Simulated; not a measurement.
input.yaml

```yaml
crystal:
  lattice:
    - [3.2822303152, 0.0, 0.0]
    - [0.0, 4.6417746266, 0.0]
    - [0.0, 0.0, 24.2835492531]
  atoms:
    - { symbol: Zr, position: [0.0, 0.5, 0.308851063] }
    - { symbol: Os, position: [0.5, 0.0, 0.308851063] }
    - { symbol: Zr, position: [0.0, 0.0, 0.4044255315] }
    - { symbol: Os, position: [0.5, 0.5, 0.4044255315] }
    - { symbol: Zr, position: [0.0, 0.5, 0.5] }
    - { symbol: Os, position: [0.5, 0.0, 0.5] }
    - { symbol: Zr, position: [0.0, 0.0, 0.5955744685] }
    - { symbol: Os, position: [0.5, 0.5, 0.5955744685] }
    - { symbol: Zr, position: [0.0, 0.5, 0.691148937] }
    - { symbol: Os, position: [0.5, 0.0, 0.691148937] }
basis:
  ecutwfc: 420
kpoints:
  mp_grid: { grid: [11, 8, 1] }
hamiltonian:
  xc: pbe
scf:
  occupations: { method: gaussian, width: 0.1 }
output:
  forces: true
  eigenvalues: true
efield:
  axis: 3
  dipole_correction: true
  ramp_width: 0.04
```

Command:
```bash
dft run input.yaml --threads 4 --pin off --max-ram 10240MiB --backend cpu --events-out ev --progress --plain --runs-dir out
```

Level of theory: DFT PBE, scalar-relativistic, plane waves, PAW.

Abridged output:

```
Pseudopotentials: kind: paw
Pseudopotential: Zr, paw, valence charge 12, recommended cutoff 420 eV (normal)
Pseudopotential: Os, paw, valence charge 16, recommended cutoff 420 eV (normal)
Functional definition: PBE
Crystal: 10 atoms, lattice volume = 369.969 Å³
Basis set: ecut = 420 eV, 7293 PW (Γ), exchange–correlation on 48×64×360 points (8 copies of the dense FFT grid, shifted against one another)
Bands: 84, of which v1, the nominal top of the filled ones, is band 70 counted from 1 (69 counted from 0)
Symmetry: 4 space group operations
k-points: 30 of 88
Initial density: superposition of atomic densities (neutral atoms: chi_scale 0, normalization atom), corrected by the library's trained network
Initial wavefunctions: pseudopotential atomic-orbital guess
Functional: x = pbe(κ = 0.804, μ = 0.21951497), c = pbe(β = 0.06672455)
SCF iter   1: F=—  HF=-77842.574857 eV  |F-HF|=—  |Δ(HF+E_count)|=         —  Δρ=5.13e-3  dr2=1.72e-1  ethr=1.77e-3  p=0.000 e·Å  D=1.64e-13 V/Å  ΔV_dip= 0.00 eV  dr2_dipole=1.78e-9  V_vac-E_F(+/−)=4.81/4.81 eV  ⟨swp⟩=8.4  Hψ=11080  notcnv=0
efield: sawtooth ramp at fractional position 0.9800 (placed from the atoms, in the widest stretch of the axis that holds none; the zero of the levels goes with the place), width 0.0400; the density the first Hamiltonian is built on has a dipole p = 0.000 e·Å; the dipole correction subtracts the counter field D = 1.64e-13 V/Å, which shifts the + side's vacuum level by  0.00 eV against the − side's; the planar-averaged density in the ramp window peaks in size at 9.7e-5 e/Å³
SCF iter   2: F=—  HF=-77842.576915 eV  |F-HF|=—  |Δ(HF+E_count)|=   2.06e-3  Δρ=3.02e-3  dr2=6.44e-2  ethr=1.23e-4  p= 0.000 e·Å  D=-1.24e-6 V/Å  ΔV_dip=0.00 eV  dr2_dipole=4.12e-10  V_vac-E_F(+/−)=4.65/4.65 eV  ⟨swp⟩=2.1  Hψ=3987  notcnv=0  defer=5
SCF iter   3: F=—  HF=-77842.573649 eV  |F-HF|=—  |Δ(HF+E_count)|=   3.27e-3  Δρ=1.99e-3  dr2=2.87e-2  ethr=4.60e-5  p= 0.000 e·Å  D=-7.40e-7 V/Å  ΔV_dip=0.00 eV  dr2_dipole=1.75e-10  V_vac-E_F(+/−)=4.65/4.65 eV  ⟨swp⟩=2.0  Hψ=3302  notcnv=0  defer=5
SCF iter   4: F=—  HF=-77842.570523 eV  |F-HF|=—  |Δ(HF+E_count)|=   3.13e-3  Δρ=6.97e-4  dr2=3.58e-3  ethr=2.05e-5  p= 0.000 e·Å  D=-1.09e-7 V/Å  ΔV_dip=0.00 eV  dr2_dipole=5.35e-10  V_vac-E_F(+/−)=4.64/4.64 eV  ⟨swp⟩=2.0  Hψ=3045  notcnv=0  defer=5
SCF iter   5: F=—  HF=-77842.570179 eV  |F-HF|=—  |Δ(HF+E_count)|=   3.44e-4  Δρ=1.98e-4  dr2=2.92e-4  ethr=2.56e-6  p=0.000 e·Å  D=5.35e-8 V/Å  ΔV_dip= 0.00 eV  dr2_dipole=3.57e-11  V_vac-E_F(+/−)=4.64/4.64 eV  ⟨swp⟩=2.0  Hψ=3239  notcnv=0  defer=5
SCF iter   6: F=—  HF=-77842.570177 eV  |F-HF|=—  |Δ(HF+E_count)|=   1.72e-6  Δρ=5.92e-5  dr2=2.68e-5  ethr=2.09e-7  p=0.000 e·Å  D=1.33e-7 V/Å  ΔV_dip= 0.00 eV  dr2_dipole=2.18e-12  V_vac-E_F(+/−)=4.64/4.64 eV  ⟨swp⟩=2.0  Hψ=3244  notcnv=0  defer=5
SCF iter   7: F=—  HF=-77842.570741 eV  |F-HF|=—  |Δ(HF+E_count)|=   5.64e-4  Δρ=2.14e-5  dr2=3.17e-6  ethr=1.91e-8  p=0.000 e·Å  D=7.97e-8 V/Å  ΔV_dip= 0.00 eV  dr2_dipole=2.40e-15  V_vac-E_F(+/−)=4.64/4.64 eV  ⟨swp⟩=2.4  Hψ=3710  notcnv=0  defer=3
SCF iter   8: F=—  HF=-77842.570742 eV  |F-HF|=—  |Δ(HF+E_count)|=   6.62e-7  Δρ=6.31e-6  dr2=4.18e-7  ethr=2.27e-9  p=0.000 e·Å  D=3.60e-8 V/Å  ΔV_dip= 0.00 eV  dr2_dipole=6.62e-14  V_vac-E_F(+/−)=4.64/4.64 eV  ⟨swp⟩=2.8  Hψ=4080  notcnv=0  defer=3
SCF iter   9: F=-77842.570742 eV  HF=-77842.570742 eV  |F-HF|=2.30e-8  |Δ(HF+E_count)|=   1.79e-7  Δρ=1.91e-6  dr2=2.05e-8  ethr=7.14e-11  p=0.000 e·Å  D=9.92e-9 V/Å  ΔV_dip= 0.00 eV  dr2_dipole=9.86e-13  V_vac-E_F(+/−)=4.64/4.64 eV  ⟨swp⟩=12.3  Hψ=10707  notcnv=0
SCF 1 converged in 9 iterations: F = -77842.570742 eV  dr2 = 2.05e-8
SCF converged after 9 iterations
Free energy (F): -77842.570742 eV
Harris-Foulkes:  -77842.570742 eV  (|F-HF|=2.30e-8)
Internal energy: -77842.529750 eV  (E = F + TS)
E sigma→0 (E₀):  -77842.550246 eV
Entropy (-TS):   -0.040992 eV (-4.099 meV/atom)
Fermi energy:    6.871552 eV
Dipole field:    D = -0.000001 V/Å  (p = -0.000002 e·Å, saw-weighted, corrected)
Work function:   Φ+ = 4.6374 eV   Φ− = 4.6374 eV
Levels:          The Fermi level and band energies are counted from a zero that moves with the ramp; work functions are not
--- Per-component energies (eV) ---
  E_band       = -2685.592614
  E_kinetic    = 4478.051120
  E_local      = -139288.494037  (includes V_loc(G=0)·N_el)
  E_nonlocal   = 385.929541
  E_hartree    = 67778.864344
  E_xc         = -2139.331827
  E_vxc        = -2370.900101  (∫ρ·V_xc dr)
  E_paw        = -59827.329374  (= ΣΔE_a)
  E_vpaw       = -1447.939375  (= ΣTr[D̂ρ^β])
  E_aug_tail   = -0.000272  (compensation charges beyond the density's cutoff)
  E_efield     = 0.000000  (sawtooth field / dipole correction)
  E_vefield    = 0.000000  (∫n·V_field dr)
  E_ewald      = 50769.780755
  E_smearing   = -0.040992  (= −TS)
--- Forces (eV/Å), atoms counted from 1 ---
  atom   1  Zr     0.00000000     0.00000000    -0.67072259
  atom   2  Os     0.00000000     0.00000000     1.64662895
  atom   3  Zr     0.00000000     0.00000000    -1.02691739
  atom   4  Os     0.00000000     0.00000000    -0.04811685
  atom   5  Zr     0.00000000     0.00000000     0.00000031
  atom   6  Os     0.00000000     0.00000000     0.00000025
  atom   7  Zr     0.00000000     0.00000000     1.02691775
  atom   8  Os     0.00000000     0.00000000     0.04811724
  atom   9  Zr     0.00000000     0.00000000     0.67072175
  atom  10  Os     0.00000000     0.00000000    -1.64662976
--- Band table (eV; the first three rows of 30) ---
  k-point 0: bands = ["-78.8584", "-78.8532", "-78.8528", "-78.3111", "-78.3111", "-41.9599", "-41.9599", "-41.7986", "-41.7013", "-41.6895", "-38.3448", "-38.3270", "-38.3031", "-38.2915", "-38.2882", "-38.2810", "-38.2791", "-38.2766", "-38.2629", "-37.7833", "-37.7833", "-37.7323", "-37.7322", "-37.7247", "-37.7247", "-20.1391", "-20.1385", "-20.0190", "-19.9797", "-19.9775", "-19.9137", "-19.7707", "-19.7542", "-19.7427", "-19.7427", "-19.6772", "-19.6682", "-19.6653", "-19.5742", "-19.5631", "-0.5292", "0.4207", "1.3723", "1.6564", "1.8782", "2.1764", "2.2434", "2.3603", "2.6903", "3.0538", "3.0713", "3.2428", "3.9174", "4.1132", "4.2320", "4.3206", "4.8210", "5.0108", "5.2424", "5.2800 ...
  k-point 1: bands = ["-78.8583", "-78.8532", "-78.8528", "-78.3111", "-78.3111", "-41.9608", "-41.9608", "-41.7991", "-41.7029", "-41.6921", "-38.3414", "-38.3261", "-38.3006", "-38.2930", "-38.2850", "-38.2807", "-38.2791", "-38.2775", "-38.2630", "-37.7812", "-37.7812", "-37.7323", "-37.7322", "-37.7246", "-37.7246", "-20.1472", "-20.1411", "-20.0287", "-20.0099", "-19.9501", "-19.9377", "-19.7653", "-19.7545", "-19.7438", "-19.7438", "-19.6804", "-19.6659", "-19.6603", "-19.5759", "-19.5657", "-0.3647", "0.5775", "1.5031", "1.7758", "2.0139", "2.2638", "2.3460", "2.4471", "2.7908", "3.1216", "3.1297", "3.3318", "4.0603", "4.1631", "4.2019", "4.4570", "4.9209", "5.0762", "5.1800", "5.3688 ...
  k-point 2: bands = ["-78.8582", "-78.8532", "-78.8530", "-78.3110", "-78.3110", "-41.9630", "-41.9630", "-41.8001", "-41.7068", "-41.6983", "-38.3337", "-38.3232", "-38.2965", "-38.2928", "-38.2810", "-38.2800", "-38.2789", "-38.2783", "-38.2635", "-37.7762", "-37.7762", "-37.7323", "-37.7323", "-37.7245", "-37.7245", "-20.1609", "-20.1573", "-20.0547", "-20.0218", "-19.9854", "-19.9395", "-19.7623", "-19.7605", "-19.7466", "-19.7465", "-19.6674", "-19.6673", "-19.6554", "-19.5800", "-19.5718", "0.1014", "1.0168", "1.7863", "2.1049", "2.3492", "2.5023", "2.6495", "2.7023", "3.0765", "3.2822", "3.2951", "3.5727", "4.1523", "4.3098", "4.4690", "4.8365", "4.9379", "5.0839", "5.3355", "5.3597" ...
```

The calculation finished and met its thresholds.

It took 19 s on 4 threads of Intel(R) Xeon(R) Platinum 8259CL CPU @ 2.50GHz (Skylake/Cascade Lake) (shared host), peak memory 1.4 GiB.

Spin-orbit coupling is left out, which matters for the bands of heavy elements. The CsCl structure is a prototype's; whether ZrOs takes it wasn't checked.
